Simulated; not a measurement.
**RaPtSb (space group P-6m2, from a cell of BaSbPt)**

The computed numbers are results of PBEsol, scalar-relativistic (no spin polarisation) in a plane-wave PAW code at 600 eV, Γ-centred 8×8×6 mesh, 0.05 eV Gaussian smearing; PAW files: the program's generated set soft_2.

```yaml
crystal:
  lattice:
    - [4.55375, 0.00000, 0.00000]
    - [-2.27688, 3.94367, 0.00000]
    - [0.00000, 0.00000, 5.06468]
  atoms:
    - { symbol: Ra, position: [0.00000, 0.00000, 0.00000] }
    - { symbol: Pt, position: [0.33333, 0.66667, 0.50000] }
    - { symbol: Sb, position: [0.66667, 0.33333, 0.50000] }
```

The cell came from substitution into a structure type; whether the compound takes it is for experiment to say.

The cell above was scaled in volume, and shape and atoms were relaxed at each volume within its symmetry. Energies are counted from the cell above.

Cell and atoms are those of this level's equilibrium.

```tsv
V (Å³/atom)	ΔE (meV/atom)	P from the stress (GPa)
29.105	9.49	2.62
29.712	2.26	1.23
30.318	0.00	0.00
30.924	2.26	-1.17
31.531	8.61	-2.19
```

Task: Do the energies and the pressures agree? Compare −ΔE/ΔV between neighbouring points (1 meV/Å³ = 0.1602 GPa) with the mean of their pressures.

Result: 
```tsv
interval (Å³/atom)	−ΔE/ΔV (GPa)	mean P (GPa)
29.11 to 29.71	1.9	1.9
29.71 to 30.32	0.6	0.6
30.32 to 30.92	-0.6	-0.6
30.92 to 31.53	-1.7	-1.7
```
They differ by 0.02 GPa at most.

Task: What do the two routes give for V0, B0 and B0′?

Result: A third-order Birch–Murnaghan fit of the energies: V0 = 30.31 Å³/atom, B0 = 60 GPa, B0′ = 3.9. A polynomial of P in ln V, with B = −dP/d ln V at P = 0: V0 = 30.31 Å³/atom, B0 = 60 GPa, B0′ = 3.8.

B0·V0 = 59.6 GPa × 30.31 Å³ = 11.28 eV/atom sets the scale: near the minimum ΔE ≈ ½ B0 V0 x², with x = V/V0 − 1, and a pressure of 0.6 GPa squeezes the volume by about 1 %. At the ends of the curve: x = −4.0 % predicts 8.9 meV/atom and the run gives 9.5; x = +4.0 % predicts 9.2 meV/atom and the run gives 8.6. Compression costs more and expansion less than the parabola says, since the crystal stiffens as it shrinks; B0′ measures that.

Scalar-relativistic only: spin–orbit splittings of the heavy atoms' levels are missing. The cell is a metal with an odd number of electrons, and spin polarisation wasn't tried.

Wall times with 3 atoms in the input, where recorded: PBEsol fixed-volume relaxation (4 runs), 24 to 30 s each; PBEsol single point, 30 s. They ran on 4 threads of Intel Xeon Platinum 8259CL (Skylake/Cascade Lake), where recorded. Launch command of the longest: `dft run input.yaml --threads 4 --pin off --max-ram 4096MiB --backend cpu --events-out ev --progress --plain --runs-dir out`. Each time covers all that its run computed. Some hosts were shared, and the program was a development build.
